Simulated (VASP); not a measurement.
Wanted: the native input for a VASP 6.6.1 run.

```yaml
Task: work function
Functional: PBE
Dispersion: D3(BJ)
Potentials_or_basis: VASP PAW PBE potentials, release 64 (Ca_sv, Se)
Cutoff: 520 eV
k_mesh: 6 × 6 × 1
Occupations: gaussian, width 0.03 eV
Spin: no spin polarisation
Dipole_correction: yes
Further_INCAR_settings: ALGO = Normal; EDIFF = 1e-06
```

The structure of CaSe lies in POSCAR:

```
CaSe                                    
1.0
    4.1557372200      0.0000000000      0.0000000000
    0.0000000000      4.1557372200      0.0000000000
    0.0000000000      0.0000000000     28.6927500000
  Ca              Se            
     6     6
Direct
     0.0000000000000000    0.0000000000000000    0.2465325290282260
     0.5000000000000000    0.5000000000000000    0.3454267149643934
     0.0000000000000000    0.0000000000000000    0.4491356446288765
     0.5000000000000000    0.5000000000000000    0.5508643553711234
     0.0000000000000000    0.0000000000000000    0.6545732850356066
     0.5000000000000000    0.5000000000000000    0.7534674709717740
     0.5000000000000000    0.5000000000000000    0.2416267708569935
     0.0000000000000000    0.0000000000000000    0.3469608221777111
     0.5000000000000000    0.5000000000000000    0.4484408908882624
     0.0000000000000000    0.0000000000000000    0.5515591091117377
     0.5000000000000000    0.5000000000000000    0.6530391778222890
     0.0000000000000000    0.0000000000000000    0.7583732291430066
```

The cell was built by a generator and needn't be a form met in nature.

The input as run:

INCAR

```
  PREC = Accurate
  ENCUT = 520
  EDIFF = 1E-6
  ISMEAR = 0
  SIGMA = 0.03
  LREAL = False
  LASPH = True
  NELM = 100
  ALGO = Normal
  ISIF = 2
  LWAVE = False
  LCHARG = True
  LDIPOL = True
  IDIPOL = 3
  DIPOL = 0.5 0.5 0.500
  GGA = PE
  IVDW = 12
  LVHAR = True
  LVACPOTAV = True
  KPAR = 4
```

KPOINTS

```
Automatic mesh
0
Gamma
  6 6 1
```

Potentials or basis: VASP PAW PBE potentials, release 64 (Ca_sv, Se).

Launch:

```bash
$ cat potpaw_PBE.64/Ca_sv/POTCAR potpaw_PBE.64/Se/POTCAR > POTCAR
$ mpirun -np 4 vasp_std > vasp.out
```

Results of the run:

```
Largest force                          : 0.006 eV/Å
Band gap on the k mesh                 : 2.07 eV, direct
Dispersion energy per atom             : -0.313 eV
Ionisation potential of the upper face : 4.75 eV
```

It took 3.5 min on 4 MPI ranks on Intel(R) Xeon(R) Platinum 8259CL CPU @ 2.50GHz (Skylake/Cascade Lake), with other jobs on the host, peak memory 0.64 GiB a rank.
